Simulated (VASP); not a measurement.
Input of a VASP 6.6.1 run:

INCAR

```
  PREC = Accurate
  ENCUT = 700
  EDIFF = 1E-6
  ISMEAR = 0
  SIGMA = 0.03
  LREAL = False
  LASPH = True
  NELM = 100
  ALGO = Normal
  ISIF = 2
  LWAVE = False
  LCHARG = True
  LDIPOL = True
  IDIPOL = 3
  DIPOL = 0.5 0.5 0.500
  GGA = PE
  LVHAR = True
  LVACPOTAV = True
  KPAR = 2
```

Contents of KPOINTS:

```
Automatic mesh
0
Gamma
  9 9 1
```

POSCAR

```
LiF                                     
1.0
    2.8639804900      0.0000000000      0.0000000000
    0.0000000000      2.8639804900      0.0000000000
    0.0000000000      0.0000000000     20.0754200000
  Li              F             
     4     4
Direct
     0.0000000000000000    0.0000000000000000    0.3503938605764147
     0.5000000000000000    0.5000000000000000    0.4488029793677274
     0.0000000000000000    0.0000000000000000    0.5511970206322725
     0.5000000000000000    0.5000000000000000    0.6496061394235854
     0.5000000000000000    0.5000000000000000    0.3470253696710464
     0.0000000000000000    0.0000000000000000    0.4495035284497627
     0.5000000000000000    0.5000000000000000    0.5504964715502374
     0.0000000000000000    0.0000000000000000    0.6529746303289536
```

Potentials or basis: VASP PAW PBE potentials, release 64 (Li_sv, F).

The run is started by

```bash
$ cat potpaw_PBE.64/Li_sv/POTCAR potpaw_PBE.64/F/POTCAR > POTCAR
$ mpirun -np 2 vasp_std > vasp.out
```

(1) Predict the ionisation potential of the upper face.

(2) Predict the band gap on the k mesh.

(3) What does it give for the largest force?

## Answers

(1) 7.67 eV.

(2) 6.85 eV, indirect (least direct gap 6.95 eV).

(3) 0.003 eV/Å.

The VASP run behind this needed 43 s of wall time on 2 MPI ranks of Intel Xeon 6975P-C (Granite Rapids). The host was shared with other jobs, which can slow a run.
